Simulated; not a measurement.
Level of theory: DFT PBE, scalar-relativistic, plane waves, PAW. All cells share a 420 eV cutoff and Γ-centred k meshes spaced at most about 0.3 Å⁻¹ (about 0.25 or finer for metals, 2π included). No spin polarisation.

Formation energies are uncorrected and refer to the elements' standard structures at the same level (F₂ as a molecule).

All energies are static (0 K, no zero-point motion). Only the structures computed here compete, so a lower one can exist.

A search for Lu4SiF gave 6 distinct relaxed structures. Coordination counts Lu or Si atoms around F (for each partner element, those within 1.25 times its shortest distance or 1.15 times the sum of covalent radii, where it is the nearest in units of that sum or under 1.3; the shortest distance is added where it is long for a bond). Cells relaxed within their symmetry can be saddle points.

Problem. What is the best candidate for Lu4SiF?

Solution. The one with space group P-3m1 (No. 164), reached from: SrCaSi4 type (P-3m1). It has a = 3.614 Å, c = 12.128 Å, 22.9 Å³/atom, no gap on the mesh. Around Lu on its first site lie 3 Si at 2.84 Å and 9 Lu at 3.44–3.61 Å; around Lu on its second site lie 3 F at 2.52 Å and 12 Lu at 3.44–3.61 Å; Si is surrounded by 6 Lu at 2.84 Å; F is surrounded by 6 Lu at 2.52 Å. Its energy over the elements is −0.80 eV/atom. It lies below the elements, which doesn't yet make it stable against other compounds or structures. An observed structure of this formula, if there is one, may be missing.

```cif
data_structure
_symmetry_space_group_name_H-M 'P-3m1'
_symmetry_Int_Tables_number 164
_cell_length_a 3.6142
_cell_length_b 3.6142
_cell_length_c 12.1281
_cell_angle_alpha 90.000
_cell_angle_beta 90.000
_cell_angle_gamma 120.000
_cell_volume 137.20
loop_
_atom_site_label
_atom_site_type_symbol
_atom_site_symmetry_multiplicity
_atom_site_Wyckoff_symbol
_atom_site_fract_x
_atom_site_fract_y
_atom_site_fract_z
_atom_site_occupancy
Lu1 Lu 2 d 0.66667 0.33333 0.65870 1
Lu2 Lu 2 d 0.66667 0.33333 0.11597 1
Si1 Si 1 b 0.00000 0.00000 0.50000 1
F1 F 1 a 0.00000 0.00000 0.00000 1
```

Problem. How much higher is the P-6m2 structure with 30.5 Å³/atom and coordination F 15 from 3.9 Å (reached from: PrCu4Pd type (P-6m2))?

Solution. 1.04 eV/atom. It has no gap on its mesh.

Problem. How much higher is the F-43m structure with 25.9 Å³/atom and coordination F 12 from 3.5 Å (reached from: CeScAl4 type (F-43m))?

Solution. 1.04 eV/atom. It has no gap on its mesh.
